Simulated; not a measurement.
## Nb3WC4, before and after

The guess for Nb3WC4 was proposed by analogy with related compounds (P4/mmm, No. 123). Its size is a guess.

start.cif

```cif
data_structure
_symmetry_space_group_name_H-M 'P 1'
_symmetry_Int_Tables_number 1
_cell_length_a 3.2831
_cell_length_b 3.2831
_cell_length_c 9.2848
_cell_angle_alpha 90.000
_cell_angle_beta 90.000
_cell_angle_gamma 90.000
_cell_volume 100.08
loop_
_atom_site_label
_atom_site_type_symbol
_atom_site_fract_x
_atom_site_fract_y
_atom_site_fract_z
_atom_site_occupancy
Nb1 Nb 0.00000 0.00000 0.50000 1
Nb2 Nb 0.50000 0.50000 0.75000 1
Nb3 Nb 0.50000 0.50000 0.25000 1
W1 W 0.00000 0.00000 0.00000 1
C1 C 0.00000 0.00000 0.75000 1
C2 C 0.00000 0.00000 0.25000 1
C3 C 0.50000 0.50000 0.50000 1
C4 C 0.50000 0.50000 0.00000 1
```

Theory: DFT PBE, scalar-relativistic, plane waves, PAW. Cutoff 420 eV, Gaussian smearing, Γ-centred meshes. Cell and atoms relax first on a coarse mesh, the cell is then made exact in the group found at 0.06 to 0.08 Å, and last on a converged mesh; the steps can't lower the symmetry of their start. No spin polarisation.

end.cif

```cif
data_structure
_symmetry_space_group_name_H-M 'P 1'
_symmetry_Int_Tables_number 1
_cell_length_a 3.1539
_cell_length_b 3.1539
_cell_length_c 8.8949
_cell_angle_alpha 90.000
_cell_angle_beta 90.000
_cell_angle_gamma 90.000
_cell_volume 88.48
loop_
_atom_site_label
_atom_site_type_symbol
_atom_site_fract_x
_atom_site_fract_y
_atom_site_fract_z
_atom_site_occupancy
Nb1 Nb 0.00000 0.00000 0.50000 1
Nb2 Nb 0.50000 0.50000 0.75126 1
Nb3 Nb 0.50000 0.50000 0.24874 1
W1 W 0.00000 0.00000 0.00000 1
C1 C 0.00000 0.00000 0.75290 1
C2 C 0.00000 0.00000 0.24710 1
C3 C 0.50000 0.50000 0.50000 1
C4 C 0.50000 0.50000 0.00000 1
```

The symmetry stays P4/mmm (No. 123). The volume per atom shrinks by 11.6 %, from 12.5 to 11.1 Å³. The shortest distance goes from 2.32 Å (Nb–C and W–C) to 2.20 Å (W–C).

| Quantity | Value |
| --- | --- |
| Volume per atom | 11.06 Å³ |
| Density | 9.58 g/cm³ |
| Energy over the elements | −0.34 eV/atom |
| Gap on the 10×10×4 mesh of the 8-atom cell | 0 eV (a metal) |

The zero of energy is the elements' standard structures at the same level; no fitted shifts are applied.

The last run used Gaussian smearing of 0.10 eV. Spin–orbit coupling, which can matter for W, is left out. The reference form of C is held partly by dispersion forces, which this level lacks. Symmetry constrained the relaxation, so the result can be a saddle point. Another cell of the same search, in P6_3/mmc, lies 29 meV/atom lower, so this cell isn't the stable form at this level.

Wall time of the runs, where recorded: PBE single point (8 atoms), 19 s; PBE cell relaxation (3 runs, 8 to 16 atoms), 19 s to 2.2 min each. They ran on one thread of Arm Neoverse V2. Launch command: `dft run input.yaml --threads 1 --pin off --max-ram 2560MiB --backend cpu --events-out ev --progress --plain --runs-dir out`. This isn't a like-for-like benchmark. The hosts were shared, so the times are rough. The program was a development build.
